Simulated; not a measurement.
The calculation used DFT PBE, scalar-relativistic, plane waves, PAW. All cells share a 420 eV cutoff and Γ-centred k meshes spaced at most about 0.3 Å⁻¹ (about 0.25 or finer for metals, 2π included). No spin polarisation.

Each guess is relaxed in cell and atoms at zero pressure, on a coarse mesh first where it starts far from rest and then on a converged one. The steps can't lower the symmetry of the start, but it can rise. Energies are static (0 K, no zero-point motion).

Two unrelaxed guesses for Zr2BiN2:

A.

```yaml
crystal:
  lattice:
    - [3.86933, 0.00000, 0.00000]
    - [0.00000, 3.86933, 0.00000]
    - [0.00000, 0.00000, 6.25438]
  atoms:
    - { symbol: Zr, position: [0.50000, 0.00000, 0.54891] }
    - { symbol: Zr, position: [0.00000, 0.50000, 0.54891] }
    - { symbol: Bi, position: [0.00000, 0.00000, 0.09963] }
    - { symbol: N, position: [0.00000, 0.00000, 0.80017] }
    - { symbol: N, position: [0.00000, 0.00000, 0.44794] }
```

B.

```yaml
crystal:
  lattice:
    - [4.09268, 0.00000, 0.00000]
    - [0.00000, 4.09268, 0.00000]
    - [0.00000, 0.00000, 5.61936]
  atoms:
    - { symbol: Zr, position: [0.50000, 0.00000, 0.50000] }
    - { symbol: Zr, position: [0.00000, 0.50000, 0.50000] }
    - { symbol: Bi, position: [0.00000, 0.00000, 0.00000] }
    - { symbol: N, position: [0.50000, 0.50000, 0.80279] }
    - { symbol: N, position: [0.50000, 0.50000, 0.19721] }
```

Problem. Where do they end, and which end is lower?

Solution. B ends lower, by 299 meV/atom. A: P4mm at 18.7 Å³/atom → P4/mmm at 22.2 Å³/atom; B: P4/mmm at 18.8 Å³/atom → P4/mmm at 17.6 Å³/atom. Counting N atoms around Bi and Zr (those within 1.25 times the shortest such distance or 1.15 times the sum of covalent radii; a plus sign parts nearer from farther groups; the shortest distance is added where it is long for a bond), the end of A has Zr 4, Bi 2 and the end of B has Zr 4, Bi 8+8 from 3.5 Å. The end of B holds N–N pairs (shortest 1.43 Å); in the end of A the shortest N–N distance is 2.47 Å. End of A. Conventional cell: a = 3.907 Å, c = 7.276 Å. Zr is surrounded by 4 N at 2.31 Å and 4 Zr at 2.76 Å; Bi is surrounded by 2 N at 2.40 Å; N is surrounded by 4 Zr at 2.31 Å, 1 Bi at 2.40 Å and 1 N at 2.47 Å. End of B. Conventional cell: a = 4.399 Å, c = 4.553 Å. Zr is surrounded by 4 N at 2.31 Å, 4 Zr at 3.11 Å and 4 Bi at 3.17 Å; around Bi lie 8 Zr at 3.17 Å and 8 N at 3.48 Å; around N lie 1 N at 1.43 Å, 4 Zr at 2.31 Å, 1 N at 3.12 Å and 4 Bi at 3.48 Å.

Ends held by symmetry can be saddle points. Spin–orbit coupling, which can matter for Bi, is left out. A magnetic state wasn't ruled out in cells without spin, among them P4/mmm at 17.6 Å³/atom, P4/mmm at 22.2 Å³/atom.
